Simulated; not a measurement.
An input:

```yaml
crystal:
  lattice:
    - [2.793761591, 0.0, 0.0]
    - [-1.3968807955, 2.4194685099, 0.0]
    - [0.0, 0.0, 9.8537940458]
  atoms:
    - { symbol: W, position: [0.0, 1.0, 0.0] }
    - { symbol: W, position: [1.0, 1.0, 0.5] }
    - { symbol: W, position: [0.3333333333, 0.6666666667, 0.25] }
    - { symbol: W, position: [0.6666666667, 0.3333333333, 0.75] }
hamiltonian:
  xc: revpbe
  pseudopotentials:
    kind: paw
    paw:
      W: "pseudopotentials/W.paw"
basis:
  ecutwfc: 420
  fft_grid_basis: typed
kpoints:
  mp_grid: { grid: [17, 17, 5], shift: [0, 0, 0] }
magnetization:
  spin_polarized: false
scf:
  occupations: { method: fermi_dirac, width: 0.1 }
```

and its output:

```
Engine: dft, aarch64-unknown-linux-gnu
Pseudopotentials: kind: paw
Pseudopotential: W, paw, valence charge 14, recommended cutoff 420 eV (normal) 
Functional definition: revPBE
  parameter kappa = 1.245
  parameter beta = 0.06672455060314922
  exchange = pbe_x(kappa = kappa, mu = beta*pi^2/3)
  correlation = pbe_c(beta = beta)
Crystal: 4 atoms, lattice volume = 66.606 Å³
Basis set: ecut = 420 eV, 1317 PW (Γ)
Bands: 34, of which v1, the nominal top of the filled ones, is band 28 counted from 1 (27 counted from 0)
Symmetry: 24 space group operations
Space group: P63/mmc (ITA 194), of the structure as read, at distance tolerance 4.1e-5 Å
k-points: 99 of 1445
Non-local potential: W, projectors of the file, l = 0: 3, l = 1: 2, l = 2: 2, l = 3: 1
PAW form: soft (Blöchl's): semilocal exchange-correlation on the pseudo side does not see the compensation charge
PAW frozen core: W, regenerated for the run's functional, and the local potential with it (the file was generated under x = pbe(κ = 0.804, μ = 0.2195149727645171), c = pbe(β = 0.06672455060314922))
PAW one-centre angular grid: W, 590 points (default); XC on 64 Gauss nodes
Initial density: superposition of atomic densities (neutral atoms: chi_scale 0, normalization atom), corrected by the library's trained network
Initial wavefunctions: pseudopotential atomic-orbital guess
Functional: x = revpbe(κ = 1.245, μ = 0.2195149727645171), c = pbe(β = 0.06672455060314922)
SCF iter   1: F=—  HF=-41573.699980 eV  |F-HF|=—  |Δ(HF+E_count)|=         —  Δρ=5.80e-3  dr2=2.19e-2  ethr=1.77e-3  ⟨swp⟩=4.8  Hψ=13184  notcnv=0
SCF iter   2: F=—  HF=-41573.696813 eV  |F-HF|=—  |Δ(HF+E_count)|=   3.17e-3  Δρ=3.48e-3  dr2=7.63e-3  ethr=3.92e-5  ⟨swp⟩=1.0  Hψ=4158  notcnv=0
SCF iter   3: F=—  HF=-41573.695124 eV  |F-HF|=—  |Δ(HF+E_count)|=   1.69e-3  Δρ=4.72e-4  dr2=1.38e-4  ethr=1.36e-5  ⟨swp⟩=2.0  Hψ=4494  notcnv=0
SCF iter   4: F=—  HF=-41573.695096 eV  |F-HF|=—  |Δ(HF+E_count)|=   2.81e-5  Δρ=7.72e-5  dr2=2.37e-6  ethr=2.46e-7  ⟨swp⟩=2.4  Hψ=4888  notcnv=0
SCF iter   5: F=—  HF=-41573.695097 eV  |F-HF|=—  |Δ(HF+E_count)|=   1.16e-6  Δρ=1.64e-5  dr2=1.16e-7  ethr=4.23e-9  ⟨swp⟩=2.3  Hψ=5348  notcnv=0
SCF iter   6: F=-41573.695097 eV  HF=-41573.695097 eV  |F-HF|=1.46e-11  |Δ(HF+E_count)|=   1.29e-8  Δρ=2.48e-6  dr2=2.80e-9  ethr=1.79e-10  ⟨swp⟩=2.0  Hψ=6549  notcnv=0
SCF 1 converged in 6 iterations: F = -41573.695097 eV  dr2 = 2.80e-9
SCF converged after 6 iterations
Free energy (F): -41573.695097 eV
Harris-Foulkes:  -41573.695097 eV  (|F-HF|=1.46e-11)
Internal energy: -41573.560891 eV  (E = F + TS)
E sigma→0 (E₀):  -41573.627994 eV
Entropy (-TS):   -0.134206 eV (-33.551 meV/atom)
Fermi energy:    21.098294 eV
--- Per-component energies (eV) ---
  E_band       = -384.599064
  E_kinetic    = 1794.804623
  E_local      = -2546.512062  (includes V_loc(G=0)·N_el)
  E_nonlocal   = 0.590949
  E_hartree    = 907.505956
  E_xc         = -1066.180537
  E_vxc        = -951.488203  (∫ρ·V_xc dr)
  E_paw        = -34284.994432  (= ΣΔE_a)
  E_vpaw       = -497.005837  (= ΣTr[D̂ρ^β])
  E_aug_tail   = -0.000243  (compensation charges beyond the density's cutoff)
  E_ewald      = -6378.725133
  E_core_change = -0.050013  (= ΣΔE_core)
  E_smearing   = -0.134206  (= −TS)
  E_closure    = -0.000000  (closes the sum)
  Σ components = -41573.695097   (vs F -41573.695097, Δ=0.00e0)
```

Run time: the run behind this (4 atoms in its input) took 3.2 s on 2 threads of Arm Neoverse V2. The host was shared, and the program was a development build.
